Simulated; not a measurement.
**Is this GaN structure stable?**

The structure comes from a generated guess, relaxed at this level; another structure or a mixture of phases may lie lower.

All numbers below come from DFT PBE, scalar-relativistic, plane waves, PAW. Plane waves to 420 eV, a 10×10×10 mesh through Γ for the 2-atom cell and 0.02 eV Gaussian smearing; no spin polarisation.

```
Ga N
1.0
     0.00000    2.27405    2.27405
     2.27405    0.00000    2.27405
     2.27405    2.27405    0.00000
Ga N
1 1
Direct
  0.75000 0.75000 0.75000
  0.00000 0.00000 0.00000
```

Formation energies are uncorrected and refer to the elements' standard structures at the same level (N₂ as a molecule).

Question: These tests were run: energy against the elements; phonons on a 4×4×4 q mesh. What do they show?

Answer:

| test | result |
| --- | --- |
| energy against the elements | −0.437 eV/atom |
| phonons on a 4×4×4 q mesh | no imaginary mode on the mesh |

It fails none of these tests. Whether a mixture of other phases lies lower isn't tested here.

The run for the phonons used a 12×12×12 k mesh.

Wall-clock times, where recorded: PBE single point (4 atoms), 6.6 s; PBE cell relaxation (2 runs, 2 to 4 atoms), 3.4 s to 3.8 min each; PBE phonon run, 7.4 min. They ran on one thread of Arm Neoverse V2. The times give a sense of scale, and aren't a controlled comparison. The hosts were shared, and the program was a development build.
